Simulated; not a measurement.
## PaSi₂ in the AlB2-type structure

Method: PBE, scalar-relativistic; collinear spin; PAW, 420 eV, Γ-centred 10×10×10 mesh, 0.05 eV Gaussian smearing. The datasets are the program's generated set soft_2.

```yaml
crystal:
  lattice:
    - [4.05008, 0.00000, 0.00000]
    - [-2.02504, 3.50748, 0.00000]
    - [0.00000, 0.00000, 3.92830]
  atoms:
    - { symbol: Pa, position: [0.00000, 0.00000, 0.00000] }
    - { symbol: Si, position: [0.33333, 0.66667, 0.50000] }
    - { symbol: Si, position: [0.66667, 0.33333, 0.50000] }
```

The start was a prototype's sites filled with these elements, not a measured cell.

Magnetic state: non-magnetic, site spin moments none.

Cell and atoms are those of this level's equilibrium.

The cell has space group P6/mmm (read at 0.01 Å). In it the stress is 0.00, 0.00, 0.01, 0.00, 0.00, 0.00 GPa and the largest force component 0.000 eV/Å. Each change below starts from this cell, without further relaxation. Stress is in GPa, positive in compression, in the order xx, yy, zz, yz, xz, xy; energies are counted from the cell above and are free energies with the smearing's entropy, which match forces and stress in a metal.

Q: One atom was moved along a Cartesian axis, and these forces appeared. Which atom, and about how far?
```tsv
atom	Fx (eV/Å)	Fy	Fz
Pa1	0.378	0.057	0.000
Si2	-1.418	0.140	0.000
Si3	1.040	-0.197	0.000
```

A: Atom 2 (Si) is moved by 0.12 Å along x; the energy changes by 83.9 meV per cell.

Q: What happens when atom 1 (Pa) is moved by 0.05 Å along y?

A: The energy changes by 7.7 meV per cell, and the force on it along the shift is -0.310 eV/Å (−F/u = 6.21 eV/Å²). Stress: 0.04, 0.09, 0.13, 0.00, 0.00, 0.00.
```
atom  Fx (eV/Å)      Fy     Fz
 Pa1      0.000  -0.310  0.000
 Si2      0.000   0.165  0.000
 Si3      0.000   0.145  0.000
```
In a harmonic crystal the energy would rise by −½F·u = ½ × 6.21 × 0.05² eV = 7.8 meV, which matches.

Q: What stress follows from an engineering strain of -1 % in xx, atoms carried along?

A: 2.12, 1.24, 0.86, 0.00, 0.00, 0.00 GPa; the energy changes by 3.6 meV per cell.
```
atom  Fx (eV/Å)      Fy     Fz
 Pa1      0.000   0.000  0.000
 Si2      0.000   0.071  0.000
 Si3      0.000  -0.071  0.000
```
The change of the stress over the strain gives a clamped-atom stiffness of about 212 GPa for this component, a secant value that lies under the elastic constant in tension and over it in compression, by several per cent for each per cent of strain.
In a harmonic crystal the energy would rise by V(½Cε² − σ₀ε), with σ₀ the stress of the unstrained cell, = 3.7 meV, which matches.

Q: What stress follows from an engineering strain of 3 % in yz, atoms carried along?

A: 0.04, 0.49, 0.17, -2.84, 0.00, 0.00 GPa; the energy changes by 15.2 meV per cell.
| atom | Fx (eV/Å) | Fy | Fz |
| --- | --- | --- | --- |
| Pa1 | 0.000 | 0.000 | 0.000 |
| Si2 | 0.000 | 0.020 | 0.000 |
| Si3 | 0.000 | -0.020 | 0.000 |
The change of the stress over the strain gives a clamped-atom stiffness of about 95 GPa for this component.
In a harmonic crystal the energy would rise by V(½Cε² − σ₀ε), with σ₀ the stress of the unstrained cell, = 14.9 meV, which matches.

No spin–orbit coupling, a notable omission for heavy elements. The run wasn't fully tested for a lower electronic state.

Timing: 5 timed runs behind this (inputs of 3 atoms) took 3.8 to 12 s of wall time each (median 8.5 s), on 2 threads (processor not recorded). Launch command: `dft run input.yaml --threads 2 --pin off --max-ram 3072MiB --backend cpu --events-out ev --progress --plain --runs-dir out`. The program was a development build.
